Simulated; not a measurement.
This HfSn3O8 structure is the end of a relaxation. The cell was found from a structure generator's guess, not taken from experiment.

Level of theory: DFT PBE, scalar-relativistic, plane waves, PAW. Cutoff 420 eV, Γ-centred mesh, Gaussian smearing, no spin polarisation.

```
Hf Sn O
1.0
     5.66322   -2.01068    0.00000
     5.66322    2.01068    0.00000
    -2.87429    0.00000    7.51450
Hf Sn O
1 3 8
Direct
  0.12013 0.12013 0.06151
  0.37628 0.37628 0.43828
  0.37028 0.37028 0.93759
  0.12660 0.12660 0.56251
  0.56959 0.56959 0.03615
  0.17487 0.17487 0.33616
  0.17124 0.17124 0.83793
  0.57691 0.57691 0.53760
  0.32578 0.32578 0.66325
  0.91840 0.91840 0.96193
  0.92608 0.92608 0.46354
  0.32309 0.32309 0.16356
```

Formation energies are uncorrected and refer to the elements' standard structures at the same level (O₂ as a molecule). The references include grey tin.

(1) Find its symmetry and describe it.

(2) What is its formation energy per atom?

(3) Is it a metal?

Answers

(1) Cm (No. 8), with Hf and Sn ordered on anatase sites. Conventional cell: a = 11.326 Å, b = 4.021 Å, c = 8.045 Å, β = 110.9°. Hf has 6 O at 2.07–2.15 Å and 4 Sn at 3.32–3.36 Å; Sn on its first site is surrounded by 6 O at 2.07–2.13 Å, 3 Sn at 3.32 Å and 1 Hf at 3.36 Å; Sn on its second site is surrounded by 6 O at 2.07–2.11 Å, 1 Sn at 3.28 Å and 3 Hf at 3.32 Å; O on its first site is surrounded by 2 Hf at 2.08 Å and 1 Sn at 2.11 Å; 8 more sites not described.

(2) −2.024 eV/atom. A negative formation energy is needed for stability but isn't enough: competing phases decide.

(3) No, the gap on the 8×8×4 mesh is 2.10 eV.

The last run used an 8×8×4 mesh (in the run's order of axes) for its 12-atom cell and Gaussian smearing of 0.02 eV. Spin–orbit coupling, which can matter for Hf, is left out. Kohn–Sham gaps at this level usually fall short of measured ones. This cell was reached by moving the atoms of another relaxed cell at random and relaxing again, last within the group found; it had no such test of its own.

Wall time of the runs with 12 atoms in the input, where recorded: PBE single point, 69 s; PBE cell relaxation (2 runs), 9.4 to 13 min each. They ran on one thread of Intel Xeon at 2.5 GHz (Skylake/Cascade Lake). Launch command: `dft run input.yaml --threads 1 --pin off --max-ram 2560MiB --backend cpu --events-out ev --progress --plain --runs-dir out`. This isn't a like-for-like benchmark. The hosts were shared with other jobs. The program was a development build.
